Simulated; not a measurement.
Relaxing an invented SiP₇ structure

Computed with DFT PBE, scalar-relativistic, plane waves, PAW. Cutoff 420 eV, Gaussian smearing, Γ-centred meshes. Cell and atoms relax first on a coarse mesh, the cell is then made exact in the group found at 0.06 to 0.08 Å, and last on a converged mesh; the steps can't lower the symmetry of their start. No spin polarisation.

This trial cell of SiP₇ was written down by chemical analogy (Pm, No. 6). Its size is a guess.

```xyz
8
Lattice="4.4000 0.0000 0.0000 0.0000 3.3200 0.0000 0.0000 0.0000 10.3000" Properties=species:S:1:pos:R:3 pbc="T T T"
Si    0.3564    0.0000    1.0506
P     2.5564    1.6600    9.2494
P     1.8436    1.6600    1.0506
P     4.0436    0.0000    9.2494
P     2.5564    0.0000    4.0994
P     1.8436    0.0000    6.2006
P     0.3564    1.6600    6.2006
P     4.0436    1.6600    4.0994
```

The zero of energy is the elements' standard structures at the same level; no fitted shifts are applied. The references include black phosphorus.

**Question.** What does it relax into?

**Answer.** The symmetry stays Pm (No. 6). The volume per atom grows by 1.2 %, from 18.8 to 19.0 Å³. The shortest distance goes from 2.22 Å (Si–P and P–P) to 2.25 Å (P–P). The end is written in a standard setting, so origin, axes and order of atoms can differ from the start's. Conventional cell: a = 4.255 Å, b = 3.386 Å, c = 10.577 Å, β = 92.2°. Si is surrounded by 3 P at 2.28–2.34 Å; around P on its first site lie 3 P at 2.25 Å; around P on its second site lie 1 P at 2.25 Å and 2 Si at 2.28 Å; around P on its third site lie 2 P at 2.25 Å and 1 Si at 2.34 Å; P on its fourth site is surrounded by 3 P at 2.25–2.26 Å; 3 more sites not described.

```
Si P
1.0
     4.25510    0.00000    0.00000
     0.00000    3.38585    0.00000
    -0.40664    0.00000   10.56873
Si P
1 7
Direct
  0.07505 0.00000 0.88828
  0.58182 0.50000 0.09411
  0.43340 0.50000 0.88762
  0.92926 0.00000 0.09923
  0.58007 0.00000 0.60685
  0.40940 0.00000 0.40202
  0.06304 0.50000 0.40818
  0.92796 0.50000 0.61370
```

**Question.** How does it come out in energy, and is it a metal?

**Answer.** The formation energy is +0.09 eV/atom and the gap on the 8×10×4 mesh of the 8-atom cell is 0 eV (a metal).

It can't be a ground state, since the elements alone are lower.

The last run used Gaussian smearing of 0.10 eV. Weakly bound directions are ill-defined at this level, which has no dispersion term. An odd number of electrons in the primitive cell allows no gap without spin; a larger cell or a magnetic state could open one. The cell is a metal run without spin; a magnetic state may lie lower. The reference form of P is held partly by dispersion forces, which this level lacks. A structure relaxed within its symmetry needn't be a true minimum. Another cell of the same search, in R3m, lies 60 meV/atom lower, so this cell isn't the stable form at this level.

Time and hardware: 3 of the runs behind this (PBE cell relaxation; inputs of 8 atoms) took 84 s to 11 min of wall time each, on one thread of Intel Xeon at 2.7 GHz. Launch command: `dft run input.yaml --threads 1 --pin off --max-ram 2560MiB --backend cpu --events-out ev --progress --plain --runs-dir out`. The hosts were shared, so the times are rough. The program was a development build.
